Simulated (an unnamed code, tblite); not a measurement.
## A script for La$_{3}$AlN$_{4}$ (GFN1-xTB)

These are simulated results from tblite 0.8.0, not measurements. The cell was built from a prototype and was relaxed with r2SCAN in plane waves (unnamed code). It may be hypothetical. All runs are without spin polarisation.

It is cubic, Pm-3m (No. 221); a = 5.139 Å in the conventional setting, 16.96 Å³ an atom. La has 6 N at 2.57 Å; N has 4 La at 2.57 Å and 2 Al at 2.57 Å; Al has 6 N at 2.57 Å; N has 6 La at 2.57 Å.

tblite solves periodic systems at the zone centre alone, so the script builds a cluster of 2×2×2 conventional cells (64 atoms), which folds in a coarse mesh of k points.

The script, run.py:

```python
import json
from ase import Atoms
from ase.build import make_supercell
from ase.units import Bohr, GPa, Hartree
from tblite.interface import Calculator

atoms = Atoms(['La', 'N', 'La', 'N', 'La', 'N', 'Al', 'N'],
              cell=[[5.13882688, 0.0, 0.0], [0.0, 5.13882688, 0.0], [0.0, 0.0, 5.13882688]],
              scaled_positions=[[0.5, 0.0, 0.0], [0.0, 0.5, 0.5], [0.0, 0.5, 0.0], [0.5, 0.0, 0.5], [0.0, 0.0, 0.5], [0.5, 0.5, 0.0], [0.5, 0.5, 0.5], [0.0, 0.0, 0.0]],
              pbc=True)
cluster = make_supercell(atoms, [[2, 0, 0], [0, 2, 0], [0, 0, 2]])
calc = Calculator('GFN1-xTB', cluster.numbers, cluster.positions / Bohr, lattice=cluster.cell[:] / Bohr, periodic=cluster.pbc)
calc.set('temperature', 0.02 / Hartree)
calc.set('max-iter', 150)
res = calc.singlepoint()
levels = res.get('orbital-energies') * Hartree
nv = round(res.get('orbital-occupations').sum() / 2)
cells = len(cluster) // len(atoms)
out = {'energy_per_cell': res.get('energy') * Hartree / cells, 'homo': levels[nv - 1], 'lumo': levels[nv],
       'stress': (-res.get('virial') * Hartree / cluster.get_volume() / GPa).tolist(), 'charges': res.get('charges')[:len(atoms)].tolist(), 'electrons': 2 * nv / cells}
json.dump(out, open('results.json', 'w'))
for key, value in out.items():
    print(key, value)
```

Command: `python run.py`.

Output:

```
------------------------------------------------------------
  cycle        total energy    energy error   density error
------------------------------------------------------------
      1     -93.01639188417  -9.2563767E+01   1.4547941E+00
      2     -126.2655592142  -3.3249167E+01   3.2187478E+00
      3     -114.6979474785   1.1567612E+01   9.0554569E-01
      4     -120.8718492773  -6.1739018E+00   7.3239767E-01
      5     -120.6498504775   2.2199880E-01   6.3553306E-01
      6     -110.5697766406   1.0080074E+01   7.6575479E-01
      7     -121.2624805496  -1.0692704E+01   6.0999846E-01
      8     -120.3859689614   8.7651159E-01   6.0444059E-01
      9     -124.8268972670  -4.4409283E+00   7.7415898E-01
     10     -126.9301876236  -2.1032904E+00   3.5537521E-01
     11     -128.2507507309  -1.3205631E+00   2.9146931E-01
     12     -143.5627855251  -1.5312035E+01   9.3642953E-01
     13     -153.3219952065  -9.7592097E+00   1.0258861E+00
     14     -130.5524251977   2.2769570E+01   6.8610426E-01
     15     -144.2185505842  -1.3666125E+01   8.8392734E-01
     16     -188.1335722483  -4.3915022E+01   1.2341947E+00
     17     -135.3761671969   5.2757405E+01   6.5882723E-01
     18     -126.0599471264   9.3162201E+00   5.2826642E-01
     19     -129.0753394034  -3.0153923E+00   3.2209961E-01
     20     -152.8904356233  -2.3815096E+01   9.6969794E-01
     21     -178.1155088169  -2.5225073E+01   1.2751567E+00
     22     -145.8666365090   3.2248872E+01   1.0415006E+00
     23     -138.4873234401   7.3793131E+00   9.9643406E-01
     24     -144.8248619728  -6.3375385E+00   1.0671070E+00
     25     -144.6993103173   1.2555166E-01   1.0169514E+00
     26     -141.7400678728   2.9592424E+00   9.6044335E-01
     27     -147.6130113801  -5.8729435E+00   8.5268958E-01
     28     -128.2730412535   1.9339970E+01   2.9429370E-01
     29     -127.7324733159   5.4056794E-01   3.2502404E-01
     30     -129.1069359226  -1.3744626E+00   2.4792096E-01
     31     -129.8924327914  -7.8549687E-01   2.3053174E-01
     32     -130.0645436388  -1.7211085E-01   2.4890219E-01
     33     -129.9794088060   8.5134833E-02   2.2629237E-01
     34     -129.6495561206   3.2985269E-01   2.3649799E-01
     35     -129.4946461871   1.5490993E-01   2.2804362E-01
     36     -129.4828836149   1.1762572E-02   2.2547368E-01
     37     -129.7382916428  -2.5540803E-01   2.0651395E-01
     38     -130.0287336262  -2.9044198E-01   1.9493543E-01
     39     -130.2268148920  -1.9808127E-01   1.7719867E-01
     40     -130.2460726156  -1.9257724E-02   1.7621636E-01
     41     -130.2477835717  -1.7109561E-03   1.7510935E-01
     42     -130.2497570379  -1.9734662E-03   1.7385158E-01
     43     -130.2921799218  -4.2422884E-02   1.6330947E-01
     44     -130.4385138638  -1.4633394E-01   1.3918092E-01
     45     -130.4826696996  -4.4155836E-02   1.3034411E-01
     46     -130.4924722544  -9.8025549E-03   1.2705963E-01
     47     -130.5664300486  -7.3957794E-02   1.1763188E-01
     48     -130.5659145537   5.1549491E-04   1.2056095E-01
     49     -130.5307737881   3.5140766E-02   1.2740918E-01
     50     -130.5363569682  -5.5831801E-03   1.2624914E-01
     51     -130.5403191368  -3.9621686E-03   1.2549618E-01
     52     -130.5465816568  -6.2625200E-03   1.2439713E-01
     53     -130.5652913188  -1.8709662E-02   1.2149810E-01
     54     -130.6147504941  -4.9459175E-02   1.1391263E-01
     55     -130.6503928257  -3.5642332E-02   1.0795602E-01
     56     -130.6723419048  -2.1949079E-02   1.0329720E-01
     57     -130.6943485518  -2.2006647E-02   9.8718954E-02
     58     -130.7365215541  -4.2173002E-02   9.0905642E-02
     59     -130.7546110940  -1.8089540E-02   8.7558023E-02
     60     -130.7857321108  -3.1121017E-02   7.8577100E-02
     61     -130.8194753815  -3.3743271E-02   6.9396749E-02
     62     -130.8491313698  -2.9655988E-02   5.9497658E-02
     63     -130.8624667715  -1.3335402E-02   5.4224602E-02
     64     -130.8773137957  -1.4847024E-02   4.7537554E-02
     65     -130.8876843716  -1.0370576E-02   4.2471099E-02
     66     -130.9007220994  -1.3037728E-02   3.4759488E-02
     67     -130.9036469567  -2.9248573E-03   3.2901963E-02
     68     -130.9074556336  -3.8086769E-03   3.0659304E-02
     69     -130.9084306338  -9.7500021E-04   3.0158295E-02
     70     -130.9109789220  -2.5482881E-03   2.8453486E-02
     71     -130.9154815777  -4.5026557E-03   2.4963779E-02
     72     -130.9183163240  -2.8347463E-03   2.2587393E-02
     73     -130.9199364497  -1.6201258E-03   2.1462664E-02
     74     -130.9211725439  -1.2360941E-03   2.0332859E-02
     75     -130.9236367138  -2.4641700E-03   1.7270240E-02
     76     -130.9240518699  -4.1515611E-04   1.6575109E-02
     77     -130.9237066984   3.4517153E-04   1.7127478E-02
     78     -130.9246466199  -9.3992154E-04   1.6060570E-02
     79     -130.9259065938  -1.2599738E-03   1.4472183E-02
     80     -130.9272405782  -1.3339845E-03   1.2500733E-02
     81     -130.9277395154  -4.9893719E-04   1.1607166E-02
     82     -130.9283147366  -5.7522113E-04   1.0514601E-02
     83     -130.9287357786  -4.2104207E-04   9.6873290E-03
     84     -130.9291386535  -4.0287491E-04   8.8017988E-03
     85     -130.9298567557  -7.1810213E-04   6.9613783E-03
     86     -130.9301463651  -2.8960944E-04   6.0237517E-03
     87     -130.9302789925  -1.3262736E-04   5.5328937E-03
     88     -130.9304626389  -1.8364639E-04   4.8892466E-03
     89     -130.9306280288  -1.6538989E-04   4.1794239E-03
     90     -130.9308608106  -2.3278187E-04   2.8004442E-03
     91     -130.9309907220  -1.2991139E-04   1.6679097E-03
     92     -130.9310196062  -2.8884136E-05   1.2736499E-03
     93     -130.9310325510  -1.2944890E-05   1.0291274E-03
     94     -130.9310441668  -1.1615705E-05   7.7553880E-04
     95     -130.9310498403  -5.6735110E-06   5.4825468E-04
     96     -130.9310526243  -2.7839943E-06   4.4132946E-04
     97     -130.9310534270  -8.0273668E-07   4.0834154E-04
     98     -130.9310555890  -2.1620395E-06   2.8296577E-04
     99     -130.9310560639  -4.7486637E-07   2.1952089E-04
    100     -130.9310563886  -3.2474844E-07   1.7843409E-04
    101     -130.9310565674  -1.7880308E-07   1.5309919E-04
    102     -130.9310567917  -2.2427335E-07   1.2354436E-04
    103     -130.9310569200  -1.2830762E-07   9.9752513E-05
    104     -130.9310569461  -2.6049690E-08   9.3404780E-05
    105     -130.9310569921  -4.5986013E-08   8.1432044E-05
    106     -130.9310570139  -2.1788424E-08   7.4120693E-05
    107     -130.9310570406  -2.6721921E-08   6.2892110E-05
    108     -130.9310570687  -2.8153238E-08   5.1086571E-05
    109     -130.9310570911  -2.2379567E-08   3.7408974E-05
    110     -130.9310571057  -1.4547282E-08   2.5570061E-05
    111     -130.9310571102  -4.5501736E-09   2.0247742E-05
    112     -130.9310571150  -4.7758704E-09   1.3897993E-05
------------------------------------------------------------

energy_per_cell -445.3519422167835
homo -11.40330713633139
lumo -11.403306308017976
stress [[-8.472913912381454, 4.103918267940863e-07, 4.1130187484964753e-07], [4.103918269504683e-07, -8.472907415598328, 4.1144640042225864e-07], [4.113018748522396e-07, 4.114464002405948e-07, -8.472915041069594]]
charges [0.5981468461449579, -0.6077636116092227, 0.5982294885596282, -0.60776309762296, 0.5981773441603973, -0.6077627582543985, 0.6781194359254029, -0.6494370112729562]
electrons 32.0
```

The cycle table is in hartree for the whole cluster, and the lines after it are in eV (the energy for one cell). The printed stress is in GPa and positive in compression, and the pressure is its mean diagonal.

GFN1-xTB gives no gap at the points read. On the same cell, plane-wave PBE (unnamed code, 6×6×6 k points and the special points) gives no gap (an overlap of 0.15 eV at the points read) and r2SCAN no gap (an overlap of 0.14 eV at the points read); on shared hosts these took about 8.2 and 21 core-seconds on the 8-atom cell. Spin-orbit coupling, left out in all these runs, can cut or reorder the gap by tenths of an eV, up to about 1 eV with Pb or Bi.

The pressure on this cell is -8.5 GPa (positive in compression).

xTB was fitted mostly to molecules, and a small cluster samples few k points, so gaps, pressures and kinks along a curve can be far from a solid's.

Spin-orbit coupling is left out.
